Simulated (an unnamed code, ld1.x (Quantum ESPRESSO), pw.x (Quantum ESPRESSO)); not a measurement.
**Ga (Z = 31): does the ultrasoft potential hold in the solid?**

ld1.x (Quantum ESPRESSO) 7.5 input, shortened:

```
&input
   title='Ga', zed=31., rel=1, dft='PBESOL', iswitch=3,
   config='[Ar] 3d10 4s2 4p1 4d-2'
 /
 &inputp
   pseudotype=3, tm=.true., lloc=-1, rcloc=2.25,
   nlcc=.true.
 /
6
4S  1  0   2.00   0.00  1.65  2.15  0.0
4S  1  0   0.00   0.25  1.65  2.15  0.0
4P  2  1   1.00   0.00  1.45  1.90  0.0
4P  2  1   0.00   3.90  1.45  1.90  0.0
4D  3  2  -2.00   0.20  1.70  2.35  0.0
4D  3  2  -2.00   1.70  1.70  2.35  0.0
 &test
   configts(1)='4s2 4p1'
 /
```

Crystal test: bcc Ga in pw.x 7.5, no spin, 14³ k-points, Fermi–Dirac smearing 0.01 Ry, cutoffs 40/600 Ry. The reference is all-electron LAPW (unnamed code) with the same functional, mesh and smearing; V0 and B0 come from Birch–Murnaghan fits to the pressures at five volumes. Errors are pseudo minus all-electron; Δ is the rms difference of the E(V) curves that follow from these fits, minima aligned, over ±6 % about the mean V0. Mesh and smearing are coarse, so the numbers serve the comparison and aren't converged zero-temperature values; the lattice is a test structure that the element need not adopt.

```csv
V (Å³/atom),P all-electron (GPa),P pseudo (GPa)
17.214,2.71,1.19
17.667,0.93,-0.50
18.120,-0.58,-1.94
18.573,-1.88,-3.16
19.026,-2.99,-4.20
```

All-electron: a0 = 3.298 Å (V0 = 17.94 Å³/atom), B0 = 59.1 GPa.

Pseudopotential: mean pressure error (GPa): -1.36; a0 (Å): 3.273; a0 error (%): -0.77; B0 error (%): +7.1; Δ (meV/atom): 5.5. This is a poor potential for the solid.

Problem. At the middle volume, how do free energy and pressure move when the wave cutoff is lowered (ecutrho held at 600 Ry)?

Solution.

| cutoff (Ry) | shift of F (meV/atom) | shift of P (GPa) |
| --- | --- | --- |
| 18 | +20.7 | -0.03 |
| 24 | +2.6 | -0.09 |
| 32 | +0.1 | +0.01 |

The run at the middle volume (104 k-points, 6 iterations) took about 6.9 s on one core of a shared host (Neoverse-V2, 192 threads, 742 GiB, load 20).
